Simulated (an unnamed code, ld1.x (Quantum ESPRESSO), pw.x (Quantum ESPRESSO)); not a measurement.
**niobium (Nb): does the RRKJ potential hold in the solid?**

* Element: niobium (Nb)
* Generator: ld1.x (Quantum ESPRESSO) 7.5
* Type: norm-conserving RRKJ (Kleinman–Bylander form)
* Functional: PBE
* Relativity: scalar-relativistic
* Frozen core: [Kr]
* Valence charge: 5
* Reference configuration: 4d4 5s1 5p0
* Partial waves: 5p (bound, empty): rc 3.95 bohr; 4d (bound): rc 1.45 bohr; 5s (bound): rc 3.15 bohr
* Local potential: the s channel
* Core correction: a·sin(br)/r model core inside 0.85 bohr

Atomic tests: cutoffs needed: 35 Ry and 80 Ry (the cutoffs (Ry, on a coarse ladder) from which the occupation-weighted sum of valence levels, in a spherical-Bessel basis at the reference potential, stays within 10 and 1 mRy of its value at 400 Ry); ghost test: no extra level below or beside the all-electron valence levels (p, d, s, f tested) (spherical-Bessel basis up to 400 Ry, 20 bohr box); largest excitation error: -657 meV (all-electron minus pseudo) for 4d2 5s0 5p0, out of 7 test configurations.

Crystal test: fcc Nb in pw.x 7.5, no spin, 13³ k-points, Fermi–Dirac smearing 0.01 Ry, cutoffs 100/400 Ry. The reference is all-electron LAPW (unnamed code) with the same functional, mesh and smearing; V0 and B0 come from Birch–Murnaghan fits to the pressures at five volumes. Errors are pseudo minus all-electron; Δ is the rms difference of the E(V) curves that follow from these fits, minima aligned, over ±6 % about the mean V0. Mesh and smearing are coarse, so the numbers serve the comparison and aren't converged zero-temperature values; the lattice is a test structure that the element need not adopt.

| V (Å³/atom) | P all-electron (GPa) | P pseudo (GPa) |
| --- | --- | --- |
| 17.835 | 9.53 | 14.79 |
| 18.305 | 4.63 | 9.41 |
| 18.774 | 0.27 | 4.60 |
| 19.243 | -3.60 | 0.37 |
| 19.713 | -7.05 | -3.41 |

All-electron: a0 = 4.221 Å (V0 = 18.81 Å³/atom), B0 = 163.2 GPa.

Pseudopotential: mean pressure error (GPa): +4.39; a0 (Å): 4.257; a0 error (%): +0.84; B0 error (%): -0.3; Δ (meV/atom): 17.2. The largest radius (3.95 bohr) exceeds half the bond length (2.82 bohr), so the spheres overlap, which is one possible source of error among others. This is a poor potential for the solid.

At the middle volume, how do free energy and pressure move when the wave cutoff is lowered (ecutrho kept at four times it)?

```
cutoff (Ry)  shift of F (meV/atom)  shift of P (GPa)
         45                  +79.0             +0.21
         60                  +37.4             -0.76
         80                   +4.1             -0.91
```

The run at the middle volume (84 k-points, 9 iterations) took about 20 s on one core of a shared host (Neoverse-V1, 32 threads, 247 GiB, load 17).
